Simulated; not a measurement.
input.yaml

```yaml
crystal:
  lattice:
    - [2.4619227947, 0.0, 0.0]
    - [-1.2309613973, 2.1320876824, 0.0]
    - [0.0, 0.0, 3.9661404372]
  atoms:
    - { symbol: Co, position: [0.3333333333, 0.6666666667, 0.25] }
    - { symbol: Co, position: [0.6666666667, 0.3333333333, 0.75] }
hamiltonian:
  xc: lda
  pseudopotentials:
    kind: paw
    paw:
      Co: "pseudopotentials/Co.paw"
basis:
  ecutwfc: 420
  fft_grid_basis: typed
kpoints:
  mp_grid: { grid: [25, 25, 13], shift: [0, 0, 0] }
magnetization:
  spin_polarized: false
scf:
  occupations: { method: fermi_dirac, width: 0.1 }
output:
  stress: true
```

Terminal output

```
Warning: the record states the generating functional pbe (its physics header spells it `PBE`), which answers neither for hamiltonian.xc's functional nor for the lda family's — results may be inconsistent (PPs are generated against a specific XC)
Engine: dft, x86_64-unknown-linux-gnu
Pseudopotentials: kind: paw
Pseudopotential: Co, paw, valence charge 17, recommended cutoff 420 eV (normal) 
Functional definition: SPW92
  exchange = slater_x
  correlation = pw_c
Crystal: 2 atoms, lattice volume = 20.818 Å³
Basis set: ecut = 420 eV, 391 PW (Γ)
Bands: 21, of which v1, the nominal top of the filled ones, is band 17 counted from 1 (16 counted from 0)
Symmetry: 24 space group operations
Space group: P63/mmc (ITA 194), of the structure as read, at distance tolerance 2.8e-5 Å
k-points: 455 of 8125
Non-local potential: Co, projectors of the file, l = 0: 3, l = 1: 2, l = 2: 3, l = 3: 1
PAW form: soft (Blöchl's): semilocal exchange-correlation on the pseudo side does not see the compensation charge
PAW frozen core: Co, regenerated for the run's functional, and the local potential with it (the file was generated under x = pbe(κ = 0.804, μ = 0.2195149727645171), c = pbe(β = 0.06672455060314922))
PAW one-centre angular grid: Co, 590 points (default); XC on 64 Gauss nodes
Initial density: superposition of atomic densities (neutral atoms: chi_scale 0, normalization atom), corrected by the library's trained network
Initial wavefunctions: pseudopotential atomic-orbital guess
Functional: x = slater, c = lda
SCF iter   1: F=—  HF=-10125.301407 eV  |F-HF|=—  |Δ(HF+E_count)|=         —  Δρ=2.30e-2  dr2=4.73e-2  ethr=1.77e-3  ⟨swp⟩=4.3  Hψ=35070  notcnv=0
SCF iter   2: F=—  HF=-10125.293502 eV  |F-HF|=—  |Δ(HF+E_count)|=   7.91e-3  Δρ=8.26e-3  dr2=5.88e-3  ethr=1.39e-4  ⟨swp⟩=2.9  Hψ=18252  notcnv=0
SCF iter   3: F=—  HF=-10125.292669 eV  |F-HF|=—  |Δ(HF+E_count)|=   8.32e-4  Δρ=9.39e-4  dr2=5.82e-5  ethr=1.73e-5  ⟨swp⟩=2.7  Hψ=17049  notcnv=0
SCF iter   4: F=—  HF=-10125.292654 eV  |F-HF|=—  |Δ(HF+E_count)|=   1.54e-5  Δρ=1.24e-4  dr2=7.76e-7  ethr=1.71e-7  ⟨swp⟩=2.1  Hψ=14352  notcnv=0
SCF iter   5: F=—  HF=-10125.292654 eV  |F-HF|=—  |Δ(HF+E_count)|=   4.20e-7  Δρ=8.19e-5  dr2=3.28e-7  ethr=2.28e-9  ⟨swp⟩=2.4  Hψ=17244  notcnv=0
SCF iter   6: F=-10125.292654 eV  HF=-10125.292654 eV  |F-HF|=2.92e-9  |Δ(HF+E_count)|=   1.03e-7  Δρ=7.78e-6  dr2=3.64e-9  ethr=2.94e-10  ⟨swp⟩=2.9  Hψ=36889  notcnv=0
SCF 1 converged in 6 iterations: F = -10125.292654 eV  dr2 = 3.64e-9
SCF converged after 6 iterations
Free energy (F): -10125.292654 eV
Harris-Foulkes:  -10125.292654 eV  (|F-HF|=2.92e-9)
Internal energy: -10125.114975 eV  (E = F + TS)
E sigma→0 (E₀):  -10125.203814 eV
Entropy (-TS):   -0.177679 eV (-88.840 meV/atom)
Fermi energy:    19.174268 eV
--- Per-component energies (eV) ---
  E_band       = -465.323159
  E_kinetic    = 910.673149
  E_local      = -5551.782516  (includes V_loc(G=0)·N_el)
  E_nonlocal   = 915.752908
  E_hartree    = 2322.795011
  E_xc         = -316.222177
  E_vxc        = -410.526962  (∫ρ·V_xc dr)
  E_paw        = -2902.651884  (= ΣΔE_a)
  E_vpaw       = -975.026687  (= ΣTr[D̂ρ^β])
  E_aug_tail   = 0.000063  (compensation charges beyond the density's cutoff)
  E_ewald      = -5504.516030
  E_core_change = 0.836501  (= ΣΔE_core)
  E_smearing   = -0.177679  (= −TS)
  E_closure    = -0.000000  (closes the sum)
  Σ components = -10125.292654   (vs F -10125.292654, Δ=0.00e0)
--- Stress (GPa, compression-positive) ---
      -19.743392       0.000000       0.000000
        0.000000     -19.743392       0.000000
        0.000000       0.000000     -20.232371
  P = ⅓ Tr σ = -19.9064 GPa (-199.064 kbar)
```

A run of the calculation behind this (2 atoms in its input) took 1.5 s (wall time) on 4 threads (processor not recorded). The program was a development build.
